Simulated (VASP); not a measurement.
# CdO (Pm-3m) in VASP: notebook, part 2 of 2

VASP 6.6.1. The steps go on from the part before.

### 4 Relaxation of cell and atoms, PBE, target pressure 75 GPa, at which the enthalpy is minimised

This run uses another cell than the first one, of 9.54 Å³/atom, 0.836 times its volume.

INCAR

```
PREC = Accurate
ENCUT = 520
EDIFF = 1E-7
ISMEAR = 0
SIGMA = 0.1
LREAL = False
LASPH = True
NELM = 60
ALGO = Fast
ISIF = 3
LWAVE = False
LCHARG = False
GGA = PE
IBRION = 2
NSW = 80
EDIFFG = -0.002
PSTRESS = 750.0
```

KPOINTS

```
Automatic mesh
0
Gamma
  20 20 20
```

POSCAR

```
CdO                                     
1.0
    2.6721809341      0.0000000000     -0.0000000000
    0.0000000000      2.6721809341      0.0000000000
   -0.0000000000      0.0000000000      2.6721809341
  Cd              O             
     1     1
Direct
     0.0000000000000000    0.0000000000000000    0.0000000000000000
     0.5000000000000000    0.5000000000000000    0.5000000000000000
```

Potentials or basis: VASP PAW PBE potentials, release 64 (Cd, O).

Command:

```bash
> cat potpaw_PBE.64/Cd/POTCAR potpaw_PBE.64/O/POTCAR > POTCAR
> mpirun -np 1 vasp_std > vasp.out
```

OUTCAR:

```text
PREC = Accurate
   ENCUT = 520
   EDIFF = 1E-7
   ISMEAR = 0
   LREAL = False
   LASPH = True
   NELM = 60
   ISIF = 3
   GGA = PE
   IBRION = 2
   NSW = 80
   EDIFFG = -0.002
   PSTRESS = 750.0

 ion  position               nearest neighbor table
   1  0.000  0.000  0.000-   2 2.31   2 2.31   2 2.31   2 2.31   2 2.31   2 2.31   2 2.31   2 2.31

   2  0.500  0.500  0.500-   1 2.31   1 2.31   1 2.31   1 2.31   1 2.31   1 2.31   1 2.31   1 2.31

  LATTYP: Found a simple cubic cell.
[... 580 lines left out ...]

  FORCE on cell =-STRESS in cart. coord.  units (eV):
  Direction    XX          YY          ZZ          XY          YZ          ZX
  --------------------------------------------------------------------------------------
  -------------------------------------------------------------------------------------
  Total        8.9342210      8.9342210      8.9342210     -0.0000000      0.0000000      0.0000000
  in kB      750.1872722    750.1872722    750.1872722     -0.0000000      0.0000000      0.0000000
  external PRESSURE =       0.1872722 kB  Pullay stress =     750.0000000 kB

 VOLUME and BASIS-vectors are now :
 -----------------------------------------------------------------------------
  energy-cutoff  :      520.00
  volume of cell :       19.08
      direct lattice vectors                 reciprocal lattice vectors
     2.672180934  0.000000000  0.000000000     0.374226156  0.000000000  0.000000000
     0.000000000  2.672180934  0.000000000     0.000000000  0.374226156  0.000000000
     0.000000000  0.000000000  2.672180934     0.000000000  0.000000000  0.374226156

 POSITION                                       TOTAL-FORCE (eV/Angst)
 -----------------------------------------------------------------------------------
      0.00000      0.00000      0.00000         0.000000      0.000000      0.000000
      1.33609      1.33609      1.33609         0.000000      0.000000      0.000000
 -----------------------------------------------------------------------------------
    total drift:                                0.000000      0.000000      0.000000

  FREE ENERGIE OF THE ION-ELECTRON SYSTEM (eV)
  ---------------------------------------------------
  free  energy   TOTEN  =        -5.8100105900 eV

  energy  without entropy=       -5.8097631740  energy(sigma->0) =       -5.80988688

  enthalpy is  TOTEN    =         3.1219801465 eV   P V=        8.9319907365

 reached required accuracy - stopping structural energy minimisation
```

Wall time 47 s (1 thread of Intel Xeon Platinum 8259CL at 2.50GHz (Skylake/Cascade Lake), shared host); peak memory 0.19 GiB.

Results:

```
Free energy             : -5.8100 eV
Pressure after relaxing : 75.0 GPa
Band gap on the k mesh  : none (metal or under the smearing width)
```

Final structure:
```yaml
crystal:
  lattice:
    - [2.67218, 0.00000, 0.00000]
    - [0.00000, 2.67218, 0.00000]
    - [0.00000, 0.00000, 2.67218]
  atoms:
    - { symbol: Cd, position: [0.00000, 0.00000, 0.00000] }
    - { symbol: O, position: [0.50000, 0.50000, 0.50000] }
```

Levels at points of the mesh, in eV from the Fermi level:
```tsv
k point	band 5	band 6	band 7	band 8	band 9	band 10	band 11	band 12	band 13
(0.00, 0.00, 0.00)	-6.77	-6.77	-1.92	-1.92	-1.92	-0.49	15.80	15.80	19.53
(0.50, 0.00, 0.00)	-8.15	-6.68	-4.71	-0.06	-0.06	5.48	7.62	14.94	16.92
(0.50, 0.50, 0.00)	-7.19	-6.08	-5.63	-5.63	-0.93	4.59	10.80	10.80	16.88
(0.50, 0.50, 0.50)	-6.03	-6.03	-0.80	-0.80	-0.80	6.06	6.06	6.06	13.25
```

Caveat: the relaxation stopped at its first step, so nothing moved; the cell is relaxed towards a set pressure, so the enthalpy falls and the energy may rise.

### 5 Relaxation of cell and atoms, PBE, target pressure 45 GPa, at which the enthalpy is minimised

This run uses another cell than the first one, of 9.54 Å³/atom, 0.836 times its volume.

Changes to INCAR since step 4:

```diff
@@ -16,2 +16,2 @@
 EDIFFG = -0.002
-PSTRESS = 750.0
+PSTRESS = 450.0
```

KPOINTS is that of step 4.

POSCAR

```
CdO                                     
1.0
    2.6721809341      0.0000000000      0.0000000000
    0.0000000000      2.6721809341      0.0000000000
    0.0000000000      0.0000000000      2.6721809341
  Cd              O             
     1     1
Direct
     0.0000000000000000    0.0000000000000000    0.0000000000000000
     0.5000000000000000    0.5000000000000000    0.5000000000000000
```

Potentials or basis: VASP PAW PBE potentials, release 64 (Cd, O).

Command:

```bash
> cat potpaw_PBE.64/Cd/POTCAR potpaw_PBE.64/O/POTCAR > POTCAR
> mpirun -np 1 vasp_std > vasp.out
```

OUTCAR:

```text
PREC = Accurate
   ENCUT = 520
   EDIFF = 1E-7
   ISMEAR = 0
   LREAL = False
   LASPH = True
   NELM = 60
   ISIF = 3
   GGA = PE
   IBRION = 2
   NSW = 80
   EDIFFG = -0.002
   PSTRESS = 450.0

 ion  position               nearest neighbor table
   1  0.000  0.000  0.000-   2 2.31   2 2.31   2 2.31   2 2.31   2 2.31   2 2.31   2 2.31   2 2.31

   2  0.500  0.500  0.500-   1 2.31   1 2.31   1 2.31   1 2.31   1 2.31   1 2.31   1 2.31   1 2.31

  LATTYP: Found a simple cubic cell.
 ALAT       =     2.6721809341

  Lattice vectors:

 A1 = (   2.6721809341,   0.0000000000,   0.0000000000)
 A2 = (   0.0000000000,   2.6721809341,   0.0000000000)
 A3 = (   0.0000000000,   0.0000000000,   2.6721809341)

Analysis of symmetry for initial positions (statically):
=====================================================================
 Subroutine PRICEL returns:
 Original cell was already a primitive cell.

 Routine SETGRP: Setting up the symmetry group for a
 simple cubic supercell.

 Subroutine GETGRP returns: Found 48 space group operations
 (whereof 48 operations were pure point group operations)
 out of a pool of 48 trial point group operations.

The static configuration has the point symmetry O_h .

Analysis of symmetry for dynamics (positions and initial velocities):
=====================================================================
 Subroutine PRICEL returns:
 Original cell was already a primitive cell.

 Routine SETGRP: Setting up the symmetry group for a
 simple cubic supercell.

 Subroutine GETGRP returns: Found 48 space group operations
 (whereof 48 operations were pure point group operations)
 out of a pool of 48 trial point group operations.

The dynamic configuration has the point symmetry O_h .

 Subroutine INISYM returns: Found 48 space group operations
 (whereof 48 operations are pure point group operations),
 and found     1 'primitive' translations

----------------------------------------------------------------------------------------

                                     Primitive cell

[... 138 lines left out ...]
  ext. energy  EPLUGINS =         0.00000000
  ---------------------------------------------------
  free energy    TOTEN  =        -5.81001059 eV

  energy without entropy =       -5.80976317  energy(sigma->0) =       -5.80988688

------------------------ aborting loop because EDIFF is reached ----------------------------------------

  FORCE on cell =-STRESS in cart. coord.  units (eV):
  Direction    XX          YY          ZZ          XY          YZ          ZX
  --------------------------------------------------------------------------------------
  -------------------------------------------------------------------------------------
  Total        8.9342210      8.9342210      8.9342210     -0.0000000      0.0000000      0.0000000
  in kB      750.1872722    750.1872722    750.1872722     -0.0000000      0.0000000      0.0000000
  external PRESSURE =     300.1872722 kB  Pullay stress =     450.0000000 kB
[... 25 lines left out ...]
--------------------------------------- Ionic step        2  -------------------------------------------

 number of electron      17.9999974 magnetization

 E-fermi :   2.6760     XC(G=0): -12.1820

 val. band max:        2.6447407011   @ k =   0.5000   0.0000   0.0000
 cond. band min:       2.8287284633   @ k =   0.1000   0.0500   0.0000
 fundamental gap:      0.1839877621
 Fermi energy:         2.6760411882

 k-point     1 :       0.0000    0.0000    0.0000
  band No.  band energies     occupation
      1     -14.7152      2.00000
      2      -5.6515      2.00000
      3      -5.6515      2.00000
      4      -4.0062      2.00000
      5      -4.0062      2.00000
      6      -4.0062      2.00000
      7       1.1501      2.00000
      8       1.5565      2.00000
      9       1.5565      2.00000
     10       1.5565      2.00000
     11      16.9356      0.00000
     12      16.9356      0.00000
     13      18.8710      0.00000
[... 439 lines left out ...]
  energy  without entropy=       -6.4076958373  energy(sigma->0) =       -6.40798290

  enthalpy is  TOTEN    =        -0.5860078058 eV   P V=        5.8222621520

[... ionic steps 4 to 15 ...]

--------------------------------------- Ionic step       16  -------------------------------------------

 number of electron      17.9999990 magnetization

------------------------ aborting loop because EDIFF is reached ----------------------------------------
[... 71 lines left out ...]
--------------------------------------- Ionic step       18  -------------------------------------------

 number of electron      17.9999991 magnetization

 Free energy of the ion-electron system (eV)
  ---------------------------------------------------
  ext. energy  EPLUGINS =         0.00000000
  ---------------------------------------------------
  free energy    TOTEN  =        -6.38044866 eV

  energy without entropy =       -6.37988114  energy(sigma->0) =       -6.38016490

 E-fermi :   4.3923     XC(G=0): -13.1967

 val. band max:        4.3550071467   @ k =   0.5000   0.0000   0.0000
 cond. band min:       4.6077583408   @ k =   0.0500   0.0500   0.0500
 fundamental gap:      0.2527511941
 Fermi energy:         4.3922643042

 k-point     1 :       0.0000    0.0000    0.0000
  band No.  band energies     occupation
      1     -14.3204      2.00000
      2      -4.6385      2.00000
      3      -4.6385      2.00000
      4      -2.2983      2.00000
      5      -2.2983      2.00000
      6      -2.2983      2.00000
      7       2.7834      2.00000
      8       2.7834      2.00000
      9       2.7834      2.00000
     10       3.5308      2.00000
     11      19.7253      0.00000
     12      19.7253      0.00000
     13      22.8340      0.00000
[... 401 lines left out ...]
  energy  without entropy=       -6.3798811381  energy(sigma->0) =       -6.38016490

  enthalpy is  TOTEN    =        -0.5865161980 eV   P V=        5.7939324662

 reached required accuracy - stopping structural energy minimisation
```

CONTCAR:

```text
CdO
   1.00000000000000
     2.7425664932484897    0.0000000000000000   -0.0000000000000000
     0.0000000000000000    2.7425664932484901   -0.0000000000000000
     0.0000000000000000    0.0000000000000000    2.7425664932484906
  Cd              O
     1     1
Direct
     0.0000000000000000    0.0000000000000000    0.0000000000000000
     0.5000000000000000    0.5000000000000000    0.5000000000000000

  0.00000000E+00  0.00000000E+00  0.00000000E+00
  0.00000000E+00  0.00000000E+00  0.00000000E+00
```

Wall time 6.6 min (1 thread of Intel Xeon Platinum 8259CL at 2.50GHz (Skylake/Cascade Lake), shared host); peak memory 0.2 GiB.

Results:

```
Free energy                                            : -6.3804 eV
Relaxed volume                                         : 10.31 Å³/atom
Relaxed cell                                           : a = 2.743 Å, b = 2.743 Å, c = 2.743 Å, α = 90.00°, β = 90.00°, γ = 90.00°
Space group after relaxing (to 0.05 Å)                 : Pm-3m (No. 221)
Energy change on relaxing (the enthalpy is what falls) : -285.2 meV/atom
Ionic steps                                            : 18
Pressure after relaxing                                : 45.0 GPa
Band gap on the k mesh                                 : none (metal or under the smearing width)
```

Step by step:
| step | energy change (eV) | largest force (eV/Å) | pressure (GPa) | volume (Å³) |
| --- | --- | --- | --- | --- |
| 1 | 0.0000 | 0.0000 | 75.02 | 19.08 |
| 2 | -1.0858 | 0.0000 | 3.83 | 24.46 |
| 3 | -0.5983 | 0.0000 | 43.43 | 20.73 |
| 4 | -0.5731 | 0.0000 | 44.85 | 20.64 |
| 5 | -0.5641 | 0.0000 | 45.35 | 20.61 |
| 6 | -0.5644 | 0.0000 | 45.35 | 20.61 |
| 7 | -0.5650 | 0.0000 | 45.31 | 20.61 |
| 8 | -0.5650 | 0.0000 | 45.31 | 20.61 |
| 9 | -0.5650 | 0.0000 | 45.31 | 20.61 |
| 10 | -0.5650 | 0.0000 | 45.31 | 20.61 |
| 11 | -0.5651 | 0.0000 | 45.31 | 20.61 |
| 12 | -0.5652 | 0.0000 | 45.31 | 20.61 |
| 13 | -0.5654 | 0.0000 | 45.29 | 20.61 |
| 14 | -0.5659 | 0.0000 | 45.26 | 20.61 |
| 15 | -0.5668 | 0.0000 | 45.21 | 20.62 |
| 16 | -0.5686 | 0.0000 | 45.10 | 20.62 |
| 17 | -0.5722 | 0.0000 | 44.90 | 20.64 |
| 18 | -0.5704 | 0.0000 | 45.00 | 20.63 |

Final structure:
```
Cd O
1.0
     2.74257    0.00000    0.00000
     0.00000    2.74257    0.00000
     0.00000    0.00000    2.74257
Cd O
1 1
Direct
  0.00000 0.00000 0.00000
  0.50000 0.50000 0.50000
```

Caveat: the cell is relaxed towards a set pressure, so the enthalpy falls and the energy may rise.
